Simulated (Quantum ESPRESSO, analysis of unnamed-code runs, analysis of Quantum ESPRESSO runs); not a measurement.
# Reproducing a measured charge-transition level: bond-centred H in GaAs (Quantum ESPRESSO), part 2 of 4

How near does this set-up come to the measured charge-transition level? Subject: bond-centred H in GaAs. Set-up: PBE, JTH 2.0 PBE, 32-site cell, PBE lattice, k: the single point 1/4 1/4 1/4 then 2x2x2 shifted, dielectric constants 10.9 and 12.9 (handbook). The model is a cell of 32 host atoms with 1 H put in. The level is the Fermi energy at which two charge states have equal formation energy, after a correction for the images of the charge. Other potentials or another program check that the number doesn't hang on one set of files.

Quantum ESPRESSO 7.5; PBE, JTH 2.0 PBE, 32-site cell, PBE lattice, k: the single point 1/4 1/4 1/4 then 2x2x2 shifted, dielectric constants 10.9 and 12.9 (handbook).

So far: The starting structure; Relaxation, charge +1.

### 3. Single point, charge +1

The relaxed structure is kept, and the final numbers are taken at the final level and k-points.

This step: Quantum ESPRESSO plane-wave DFT, PBE, JTH 2.0 PBE potentials; single point of a defect supercell.

File pw.in:

```
&CONTROL
  calculation = 'scf'
  prefix = 'pwscf'
  outdir = './tmp'
  pseudo_dir = './pseudo'
  tprnfor = .true.
  disk_io = 'low'
/
&SYSTEM
  ibrav = 0
  nat = 33
  ntyp = 3
  ecutwfc = 40
  ecutrho = 240
  nbnd = 228
  occupations = 'smearing'
  smearing = 'fd'
  degauss = 0.00073499
  tot_charge = 1
  nosym = .true.
/
&ELECTRONS
  conv_thr = 3d-08
  electron_maxstep = 100
  mixing_beta = 0.5
/
ATOMIC_SPECIES
Ga    69.7230 Ga.GGA_PBE-JTH.UPF
As    74.9216 As.GGA_PBE-JTH.UPF
H      1.0080 H.GGA_PBE-JTH.UPF
CELL_PARAMETERS angstrom
  -5.7429834146    5.7429834146   -5.7429834146
   5.7429834146    5.7429834146    5.7429834146
   5.7429834146   -5.7429834146   -5.7429834146
ATOMIC_POSITIONS crystal
Ga     0.0000445595   -0.0000598509    0.0002203067
Ga     0.0023728810    0.2529106629    0.7549990994
Ga     0.0548311987    0.4998047536    0.5002849169
[... 4 atom lines left out ...]
Ga     0.2501685679    0.7484732573    0.0029953273
[... 1 atom line left out ...]
Ga     0.4876909927    0.2393478671    0.2396961521
[... 4 atom lines left out ...]
Ga     0.7476282904    0.5012103121    0.7628633000
Ga     0.7473048756    0.7620252101    0.5013774351
As     0.0013233208    0.0019949751    0.7518565106
As     0.0014513352    0.2429533158    0.5006949500
As     0.0010563637    0.4998530410    0.2432096887
As     0.0016756821    0.7516504357    0.0025085087
[... 3 atom lines left out ...]
As     0.2579422362    0.7572451361    0.7578066808
[... 6 atom lines left out ...]
As     0.7089012019    0.5009479905    0.5015581881
[... 1 atom line left out ...]
H      0.8670634844    0.5050246019    0.5059489039
K_POINTS automatic
2 2 2 1 1 1
```

File pp_potential.in:

```
&INPUTPP
  prefix = 'pwscf'
  outdir = './tmp'
  filplot = 'potential.dat'
  plot_num = 11
/
&PLOT
  nfile = 1
  filepp(1) = 'potential.dat'
  iflag = 3
  output_format = 6
  fileout = 'potential.cube'
/
```

Command:

```console
OMP_NUM_THREADS=1 mpirun -n 4 pw.x -nk 2 -in pw.in > pw.out
OMP_NUM_THREADS=1 mpirun -n 4 pp.x -in pp_potential.in > pp_potential.out
```

Log:

```text
[banner, memory and clock lines left out]
          URL

     file Ga.GGA_PBE-JTH.UPF: wavefunction(s)  0S 4P 0P 3D 0D renormalized
     file As.GGA_PBE-JTH.UPF: wavefunction(s)  4S 0S 0P 3D 0D renormalized
     file H.GGA_PBE-JTH.UPF: wavefunction(s)  1S 0S 0P renormalized

     bravais-lattice index     =            0
     lattice parameter (alat)  =      18.7974  a.u.
     unit-cell volume          =    5112.9233 (a.u.)^3
     number of atoms/cell      =           33
     number of atomic types    =            3
     number of electrons       =       448.00
     number of Kohn-Sham states=          228
     kinetic-energy cutoff     =      40.0000  Ry
     charge density cutoff     =     240.0000  Ry
     scf convergence threshold =      3.0E-08
     mixing beta               =       0.5000
     number of iterations used =            8  plain     mixing
     Exchange-correlation= SLA PW PBX PBC
                           (   1   4   3   4   0   0   0)

     celldm(1)=  18.797369  celldm(2)=   0.000000  celldm(3)=   0.000000
     celldm(4)=   0.000000  celldm(5)=   0.000000  celldm(6)=   0.000000

     crystal axes: (cart. coord. in units of alat)
               a(1) = (  -0.577350   0.577350  -0.577350 )
               a(2) = (   0.577350   0.577350   0.577350 )
               a(3) = (   0.577350  -0.577350  -0.577350 )

     reciprocal axes: (cart. coord. in units 2 pi/alat)
               b(1) = (  0.000000  0.866025 -0.866025 )
               b(2) = (  0.866025  0.866025 -0.000000 )
               b(3) = (  0.866025  0.000000 -0.866025 )

     PseudoPot. # 1 for Ga read from file:
     Ga.GGA_PBE-JTH.UPF
     Pseudo is Projector augmented-wave + core cor, Zval = 13.0
     Generated using ATOMPAW code
     Shape of augmentation charge: BESSEL
     Using radial grid of 1052 points,  6 beta functions with:
                l(1) =   0
                l(2) =   0
                l(3) =   1
                l(4) =   1
                l(5) =   2
                l(6) =   2
     Q(r) pseudized with 0 coefficients

     PseudoPot. # 2 for As read from file:
     As.GGA_PBE-JTH.UPF
     Pseudo is Projector augmented-wave + core cor, Zval = 15.0
     Generated using ATOMPAW code
     Shape of augmentation charge: BESSEL
     Using radial grid of 1057 points,  6 beta functions with:
                l(1) =   0
                l(2) =   0
                l(3) =   1
                l(4) =   1
                l(5) =   2
                l(6) =   2
     Q(r) pseudized with 0 coefficients

     PseudoPot. # 3 for H  read from file:
     H.GGA_PBE-JTH.UPF
     Pseudo is Projector augmented-wave + core cor, Zval =  1.0
     Generated using ATOMPAW code
     Shape of augmentation charge: SINC**2
     Using radial grid of  777 points,  3 beta functions with:
                l(1) =   0
                l(2) =   0
                l(3) =   1
     Q(r) pseudized with 0 coefficients

     atomic species   valence    mass     pseudopotential
     Ga               13.00    69.72300     Ga( 1.00)
     As               15.00    74.92160     As( 1.00)
     H                 1.00     1.00800     H ( 1.00)

     No symmetry found

   Cartesian axes

     site n.     atom                  positions (alat units)
         1        Ga     tau(   1) = (   0.0000669  -0.0001360  -0.0001875  )
         2        Ga     tau(   2) = (   0.5805470  -0.2885109  -0.2912509  )
         3        Ga     tau(   3) = (   0.5457452   0.0313796  -0.0319340  )
         4        Ga     tau(   4) = (   0.5803006   0.2905193   0.2880263  )
         5        Ga     tau(   5) = (   0.2893943  -0.2868180  -0.5752105  )
         6        Ga     tau(   6) = (   0.2866938   0.0002659  -0.2920572  )
         7        Ga     tau(   7) = (   0.2867979   0.2912187  -0.0009745  )
         8        Ga     tau(   8) = (   0.2894257   0.5748368   0.2859670  )
         9        Ga     tau(   9) = (   0.0013801   0.0007124  -0.5766737  )
        10        Ga     tau(  10) = (  -0.0049923   0.2813674  -0.2817696  )
        11        Ga     tau(  11) = (   0.0014657   0.5761774  -0.0012421  )
        12        Ga     tau(  12) = (   0.5783087   0.2911351  -0.2917537  )
        13        Ga     tau(  13) = (  -0.2909305   0.2884653  -0.5757838  )
        14        Ga     tau(  14) = (  -0.2911157   0.5750108  -0.2887146  )
        15        Ga     tau(  15) = (   0.2981698   0.2805780  -0.5827088  )
        16        Ga     tau(  16) = (   0.2979692   0.5819417  -0.2809716  )
        17        As     tau(  17) = (   0.4344723  -0.4321687  -0.4336968  )
        18        As     tau(  18) = (   0.4285076  -0.1479693  -0.1496451  )
        19        As     tau(  19) = (   0.4283976   0.1487830   0.1475632  )
        20        As     tau(  20) = (   0.4344464   0.4334847   0.4315498  )
        21        As     tau(  21) = (   0.1443049  -0.1433127  -0.4341294  )
        22        As     tau(  22) = (   0.1452636   0.1420322  -0.1426771  )
        23        As     tau(  23) = (   0.1445613   0.4335516   0.1425629  )
        24        As     tau(  24) = (   0.7257926   0.1485988  -0.1492472  )
        25        As     tau(  25) = (  -0.1449830   0.1439777  -0.4340881  )
        26        As     tau(  26) = (  -0.1450199   0.4334397  -0.1442658  )
[...]
Diagonalizing with lowered threshold

     Davidson diagonalization with overlap
     ethr =  1.72E-04,  avg # of iterations =  2.0

     total energy              =  -10157.61702867 Ry
     estimated scf accuracy    <       0.81906464 Ry

     iteration #  2     ecut=    40.00 Ry     beta= 0.50
     Davidson diagonalization with overlap
     ethr =  1.83E-04,  avg # of iterations =  3.0

     total energy              =  -10157.73049832 Ry
     estimated scf accuracy    <       0.11398410 Ry

     iteration #  3     ecut=    40.00 Ry     beta= 0.50
     Davidson diagonalization with overlap
     ethr =  2.54E-05,  avg # of iterations = 10.8

     total energy              =  -10157.74325900 Ry
     estimated scf accuracy    <       0.03729432 Ry

     iteration #  4     ecut=    40.00 Ry     beta= 0.50
     Davidson diagonalization with overlap
     ethr =  8.32E-06,  avg # of iterations =  9.8

     total energy              =  -10157.75121421 Ry
     estimated scf accuracy    <       0.00652690 Ry

     iteration #  5     ecut=    40.00 Ry     beta= 0.50
     Davidson diagonalization with overlap
     ethr =  1.46E-06,  avg # of iterations =  6.0

     total energy              =  -10157.75244811 Ry
     estimated scf accuracy    <       0.00019646 Ry

     iteration #  6     ecut=    40.00 Ry     beta= 0.50
     Davidson diagonalization with overlap
     ethr =  4.39E-08,  avg # of iterations =  5.0

     total energy              =  -10157.75259619 Ry
     estimated scf accuracy    <       0.00010772 Ry

     iteration #  7     ecut=    40.00 Ry     beta= 0.50
     Davidson diagonalization with overlap
     ethr =  2.40E-08,  avg # of iterations =  3.0

     total energy              =  -10157.75262156 Ry
     estimated scf accuracy    <       0.00001456 Ry

     iteration #  8     ecut=    40.00 Ry     beta= 0.50
     Davidson diagonalization with overlap
     ethr =  3.25E-09,  avg # of iterations =  4.0

     total energy              =  -10157.75262714 Ry
     estimated scf accuracy    <       0.00000571 Ry

     iteration #  9     ecut=    40.00 Ry     beta= 0.50
     Davidson diagonalization with overlap
     ethr =  1.27E-09,  avg # of iterations =  2.0

     total energy              =  -10157.75262750 Ry
     estimated scf accuracy    <       0.00000104 Ry

     iteration # 10     ecut=    40.00 Ry     beta= 0.50
     Davidson diagonalization with overlap
     ethr =  2.32E-10,  avg # of iterations =  4.5

     total energy              =  -10157.75262795 Ry
     estimated scf accuracy    <       0.00000032 Ry

     iteration # 11     ecut=    40.00 Ry     beta= 0.50
     Davidson diagonalization with overlap
     ethr =  7.17E-11,  avg # of iterations =  3.2

     End of self-consistent calculation

          k = 0.4330 0.4330-0.4330 ( 21916 PWs)   bands (ev):

   -27.6052 -27.5456 -27.5451 -27.4546 -27.4545 -27.1953 -27.1947 -27.1943
   -27.1819 -27.1815 -27.1815 -27.1812 -27.1809 -27.1806 -27.1648 -27.1643
   -27.1640 -27.1604 -27.1598 -27.1595 -27.1030 -27.1027 -27.1025 -27.1021
   -27.1015 -27.1014 -27.1003 -27.1000 -27.0997 -27.0994 -27.0991 -27.0991
   -27.0990 -27.0988 -27.0988 -27.0980 -27.0978 -27.0978 -27.0926 -27.0924
   -27.0922 -27.0918 -27.0914 -27.0914 -27.0914 -27.0912 -27.0911 -27.0903
   -27.0902 -27.0902 -27.0864 -27.0860 -27.0851 -27.0850 -27.0846 -27.0844
   -27.0825 -27.0816 -27.0809 -27.0763 -27.0756 -27.0754 -27.0750 -27.0743
   -27.0741 -27.0734 -27.0733 -27.0721 -27.0718 -27.0718 -27.0713 -27.0711
   -27.0694 -27.0693 -27.0656 -27.0634 -27.0632 -27.0630 -27.0607 -27.0606
[...]
9.0033   9.2124   9.3128   9.3129

          k = 0.0000 0.4330 0.0000 ( 21850 PWs)   bands (ev):

[...]
9.2867   9.6173   9.8121   9.9444

          k = 0.0000 0.0000-0.4330 ( 21850 PWs)   bands (ev):

[...]
9.2869   9.6174   9.8124   9.9447

          k =-0.4330 0.0000 0.0000 ( 21850 PWs)   bands (ev):

[...]
1.9733   1.9772   2.1816   3.1743   3.2944   3.3381   3.4078   3.7619
     4.3336   4.4352   4.4513   4.7523   5.0206   5.0215   5.1728   5.3377
     5.5953   5.6342   5.6734   5.6847   5.7045   5.7221   5.7257   5.7661
     5.7848   5.8036   5.8070   5.8787   5.9066   5.9663   6.5750   6.6907
     6.7286   6.7750   6.7945   6.8320   6.8359   6.9642   7.3061   7.3428
     9.2820   9.6186   9.8114   9.9444

     the Fermi energy is     7.6853 ev

!    total energy              =  -10157.75262801 Ry
     total all-electron energy =    -10157.752628 Ry
     estimated scf accuracy    <       0.00000002 Ry
     smearing contrib. (-TS)   =      -0.00000000 Ry
     internal energy E=F+TS    =  -10157.75262801 Ry

     The total energy is F=E-TS. E is the sum of the following terms:
     one-electron contribution =   -4747.13003235 Ry
     hartree contribution      =    2015.73062853 Ry
     xc contribution           =    -639.90431942 Ry
     ewald contribution        =   -3117.56977306 Ry
     one-center paw contrib.   =   -3668.87913171 Ry

     convergence has been achieved in  11 iterations

     Forces acting on atoms (cartesian axes, Ry/au):

     atom    1 type  1   force =    -0.00072717   -0.00061560    0.00027810
     atom    2 type  1   force =    -0.00028359    0.00000285    0.00058864
     atom    3 type  1   force =     0.00227871   -0.00207413    0.00213613
     atom    4 type  1   force =    -0.00024820   -0.00026113   -0.00001067
     atom    5 type  1   force =    -0.00025030   -0.00038779   -0.00043324
     atom    6 type  1   force =     0.00010548    0.00077279    0.00046822
     atom    7 type  1   force =     0.00021595   -0.00038277   -0.00043872
     atom    8 type  1   force =    -0.00012951    0.00032621    0.00058436
     atom    9 type  1   force =     0.00038041    0.00093280    0.00020636
     atom   10 type  1   force =     0.00051286    0.00076941   -0.00104791
[...]
atom   29 type  2   force =     0.00095779    0.00043779   -0.00040206
     atom   30 type  2   force =     0.00005533   -0.00025917    0.00022289
     atom   31 type  2   force =     0.00035248   -0.00039048    0.00068779
     atom   32 type  2   force =    -0.00009061   -0.00055900    0.00006111
     atom   33 type  3   force =    -0.00378492    0.00347903   -0.00339527

     Total force =     0.008942     Total SCF correction =     0.000717
```

[end of part 2 of 4]

[Logs are printed without paths, hosts, clocks, repeated set-up lines and the standing remarks that a program may print on its own settings, such as how far it seeks lower states.]

[Hosts, paths, dates, database ids (printed as entryN), source tags and the programs' standing remarks are cut or masked in the printed files.]

[For some hosts the program warned that the k-mesh of the response run may be too coarse for force constants and the static dielectric constant; such warnings are not shown here.]
